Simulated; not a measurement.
An input (development build ahead of 0.2.0):

```yaml
crystal:
  lattice:
    - [0.0, 2.41648239, 2.41648239]
    - [2.41648239, 0.0, 2.41648239]
    - [2.41648239, 2.41648239, 0.0]
  atoms:
    - { symbol: B, position: [0, 0, 0] }
    - { symbol: As, position: [0.272, 0.25, 0.236] }
basis:
  precision: f64
  xc_grid: 2
kpoints:
  mp_grid: { grid: [1, 1, 1], shift: [0.5, 0.5, 0.5] }
hamiltonian:
  xc: pbe
  dispersion: none
  pseudopotentials: { kind: nc }
magnetization:
  spin_polarized: false
scf:
  lower_state_search: "off"
  max_iter: 200
  occupations: { method: fixed }
  convergence: { dr2_threshold: "1e-10 eV" }
output:
  eigenvalues: true
  active_space: { bands: [v4, v1], virtuals_per_pair: 30, interaction: periodic }
```

The input is rewritten from the run's settings.

(1) The program stopped without a result. What is wrong?

Results:

(1) Active-space Hamiltonians are refused on norm-conserving files that carry a model core charge. The cure is PAW or all-electron datasets, or files without a model core.
